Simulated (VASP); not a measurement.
# Settings for MgS: energy difference of two geometries

MgS, Fm-3m (no. 225), 2 atoms in the cell. LAK, energy difference of two geometries; PAW potentials S, Mg (PBE set). VASP 6.6.1.

Wanted: energy difference within 0.125 meV/atom.

What the run is for: energy difference; Second geometry: volume scaled by 1.06.

The series start from Plane-wave cutoff (eV): 340; k-point mesh: 7 × 7 × 7; Precision mode (PREC): Accurate; Aspherical gradient terms in the spheres (LASPH): yes; Electronic threshold (eV): 1e-6. Each series keeps the choices made before it, and each single choice may use up half of a tolerance. Times cover all steps of a run.

## Plane-wave cutoff (eV)

| Plane-wave cutoff (eV) | Energy difference (meV/atom) | Time (s) |
|---|---|---|
| 210 | 13.85 | 118 |
| 260 | 13.16 | 159 |
| 300 | 13.27 | 128 |
| 340 | 13.39 | 79 |
| 390 | 13.41 | 76 |
| 460 | 13.38 | 144 |
| 550 | 13.43 | 173 |
| 650 (reference) | 13.38 | 124 |

Chosen: 340, the loosest value from which every tighter one stays within half of the tolerance.

## k-point mesh

| k-point mesh | Energy difference (meV/atom) | Time (s) |
|---|---|---|
| 3 × 3 × 3 | 5.17 | 94 |
| 4 × 4 × 4 | 11.65 | 123 |
| 5 × 5 × 5 | 13.01 | 48 |
| 6 × 6 × 6 | 13.33 | 60 |
| 7 × 7 × 7 | 13.39 | 79 |
| 9 × 9 × 9 | 13.42 | 78 |
| 12 × 12 × 12 | 13.42 | 109 |
| 14 × 14 × 14 (reference) | 13.42 | 139 |

Chosen: 7 × 7 × 7.

## Precision mode (PREC)

| Precision mode (PREC) | Energy difference (meV/atom) | Time (s) |
|---|---|---|
| SingleN | 14.55 | 46 |
| Normal | 13.62 | 49 |
| Accurate (reference) | 13.39 | 79 |

Chosen: Accurate; the one before it in the list is off by more than half of the tolerance.

## Aspherical gradient terms in the spheres (LASPH)

| Aspherical gradient terms in the spheres (LASPH) | Energy difference (meV/atom) |
|---|---|
| yes | 13.39 |
| no | 13.38 |

Chosen: no; it ran faster than the first row here, though the host's load varied.

## Electronic threshold (eV)

| Electronic threshold (eV) | Energy difference (meV/atom) |
|---|---|
| 0.001 | 13.91 |
| 0.0001 | 13.40 |
| 1e-5 | 13.40 |
| 1e-6 | 13.38 |
| 1e-7 (reference) | 13.38 |

Chosen: 0.0001.

## All choices together

| Input | Energy difference (meV/atom) | Time (s) |
|---|---|---|
| the program's defaults (naive) | 17.80 | 7.4 |
| chosen settings | 13.40 | 26 |
| reference settings throughout | 13.41 | 358 |

The tolerance is met.

## The input

INCAR:
```
SYSTEM = MgS
ALGO     = Normal         ! electronic algorithm
EDIFF    = 1E-4           ! SCF threshold, eV
EFERMI   = MIDGAP       
ENCUT    = 340            ! plane-wave cutoff, eV
GGA_COMPAT= .False.      
ISIF     = 2              ! what is computed and relaxed
ISMEAR   = 0              ! smearing method
LASPH    = .False.        ! aspherical terms in the spheres
LCHARG   = .False.        ! write CHGCAR
LMIXTAU  = .True.       
LREAL    = .False.        ! projectors in reciprocal space
LWAVE    = .False.        ! write WAVECAR
METAGGA  = LAK            ! meta-GGA
NELM     = 120            ! most SCF steps
PREC     = Accurate       ! precision mode
SIGMA    = 0.03           ! smearing width, eV
```

KPOINTS:
```
Automatic mesh
0
Gamma
  7 7 7
  0 0 0
```

POSCAR.step1:
```
MgS
1.0
    0.0000000000      2.6016500000      2.6016500000
    2.6016500000      0.0000000000      2.6016500000
    2.6016500000      2.6016500000      0.0000000000
S Mg
1 1
Direct
    0.5000000000      0.5000000000      0.5000000000
    0.0000000000      0.0000000000      0.0000000000
```

POSCAR.step2:
```
MgS
1.0
    0.0000000000      2.6526756995      2.6526756995
    2.6526756995      0.0000000000      2.6526756995
    2.6526756995      2.6526756995      0.0000000000
S Mg
1 1
Direct
    0.5000000000      0.5000000000      0.5000000000
    0.0000000000      0.0000000000      0.0000000000
```

Commands (each step's output is kept before the next begins):
```
cat potpaw_PBE.64/S/POTCAR potpaw_PBE.64/Mg/POTCAR > POTCAR
cp POSCAR.step1 POSCAR
mpirun -np 1 vasp_std > vasp.out
cp POSCAR.step2 POSCAR
mpirun -np 1 vasp_std > vasp.out
```

The chosen input took VASP 6.6.1 26 s on 1 core (Intel Xeon Platinum 8275CL @ 3.00GHz (Skylake/Cascade Lake)), a shared host.

## An input that fails: cutoff far too low

It runs to its end, but against the unchanged starting input it is off by 2.74 meV/atom in the energy difference.

Changes against the starting input:
```
(all steps)
- NELM = 120
- ENCUT = 340
+ NELM = 95
+ ENCUT = 140
```
